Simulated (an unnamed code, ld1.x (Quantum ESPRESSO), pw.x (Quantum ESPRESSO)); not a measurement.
## carbon (C): does the PAW potential hold in the solid?

ld1.x (Quantum ESPRESSO) 7.5 input, shortened:

```
&input
   title='C', zed=6., rel=1, dft='PBE', iswitch=3,
   config='[He] 2s2 2p2 3d-2'
 /
 &inputp
   pseudotype=3, lpaw=.true., tm=.true., lloc=-2, rcloc=1.80,
   nlcc=.true., new_core_ps=.true.,
   which_augfun='PSQ', rmatch_augfun_nc=.true.
 /
5
2S  1  0   2.00   0.00  1.10  1.35  0.0
2S  1  0   0.00   0.70  1.10  1.35  0.0
2P  2  1   2.00   0.00  1.70  2.00  0.0
2P  2  1   0.00   2.20  1.70  2.00  0.0
3D  3  2  -2.00   0.25  1.10  1.45  0.0
 &test
   configts(1)='2s2 2p2'
 /
```

Atomic tests: cutoffs needed: 15 Ry and 21 Ry (the cutoffs (Ry, on a coarse ladder) from which the occupation-weighted sum of valence levels, in a spherical-Bessel basis at the reference potential, stays within 10 and 1 mRy of its value at 400 Ry); ghost test: no extra level below or beside the all-electron valence levels (s, p, d, f tested) (spherical-Bessel basis up to 400 Ry, 20 bohr box); largest excitation error: +94 meV (all-electron minus pseudo) for 2s1 2p0, out of 7 test configurations.

Crystal test: bcc C in pw.x 7.5, no spin, 18³ k-points, Fermi–Dirac smearing 0.01 Ry, cutoffs 40/500 Ry. The lattice is a test structure that the element need not adopt, and mesh and smearing are coarse.

pw.x input:

```
&control
  calculation='scf', prefix='x', pseudo_dir='./', outdir='./tmp', tstress=.true., disk_io='none'
/
&system
  ibrav=0, nat=1, ntyp=1, ecutwfc=40, ecutrho=500, nbnd=9,
  occupations='smearing', smearing='fd', degauss=0.01
/
&electrons
  conv_thr=1e-09, mixing_beta=0.4, electron_maxstep=70
/
ATOMIC_SPECIES
C 1.0 C.UPF
CELL_PARAMETERS angstrom
  -1.17891406 1.17891406 1.17891406
  1.17891406 -1.17891406 1.17891406
  1.17891406 1.17891406 -1.17891406
ATOMIC_POSITIONS crystal
C 0.0000 0.0000 0.0000
K_POINTS automatic
18 18 18 0 0 0
```

```bash
pw.x < C.scf.in > C.scf.out
```

**Question.** How does the run end?

**Answer.** It converges; the pressure is 5.10 GPa against 4.10 GPa from all-electron LAPW.  The log shows:

```
     number of Kohn-Sham states=            9
     kinetic-energy cutoff     =      40.0000  Ry
     charge density cutoff     =     500.0000  Ry
     scf convergence threshold =      1.0E-09
     Exchange-correlation= SLA  PW   PBX  PBC
     number of k points=   195  Fermi-Dirac smearing, width (Ry)=  0.0100
     iteration #  1     ecut=    40.00 Ry     beta= 0.40
     total energy              =     -18.12264572 Ry
     estimated scf accuracy    <       0.00052926 Ry
     iteration #  2     ecut=    40.00 Ry     beta= 0.40
     total energy              =     -18.12323230 Ry
     estimated scf accuracy    <       0.00021608 Ry
     iteration #  3     ecut=    40.00 Ry     beta= 0.40
     total energy              =     -18.12326830 Ry
     estimated scf accuracy    <       0.00001018 Ry
     iteration #  4     ecut=    40.00 Ry     beta= 0.40
     total energy              =     -18.12326983 Ry
     estimated scf accuracy    <       0.00000010 Ry
     iteration #  5     ecut=    40.00 Ry     beta= 0.40
     total energy              =     -18.12326988 Ry
     estimated scf accuracy    <       0.00000002 Ry
     iteration #  6     ecut=    40.00 Ry     beta= 0.40
     total energy              =     -18.12326988 Ry
     estimated scf accuracy    <          2.8E-09 Ry
     iteration #  7     ecut=    40.00 Ry     beta= 0.40
     the Fermi energy is    11.7910 ev
!    total energy              =     -18.12326988 Ry
     estimated scf accuracy    <          4.7E-11 Ry
     smearing contrib. (-TS)   =      -0.00154560 Ry
     The total energy is F=E-TS. E is the sum of the following terms:
     one-electron contribution =       5.21721744 Ry
     hartree contribution      =       0.38996347 Ry
     xc contribution           =      -6.14855928 Ry
     ewald contribution        =     -13.06829376 Ry
     one-center paw contrib.   =      -4.51205215 Ry
     convergence has been achieved in   7 iterations
          total   stress  (Ry/bohr**3)                   (kbar)     P=       51.03
     Message from routine punch:
     Nothing written, as per user request (disk_io='none')
```

Time and hardware: one of the runs behind this took 2.3 s on one thread of Arm Neoverse V1. The machine was shared with other jobs, which can slow a run.
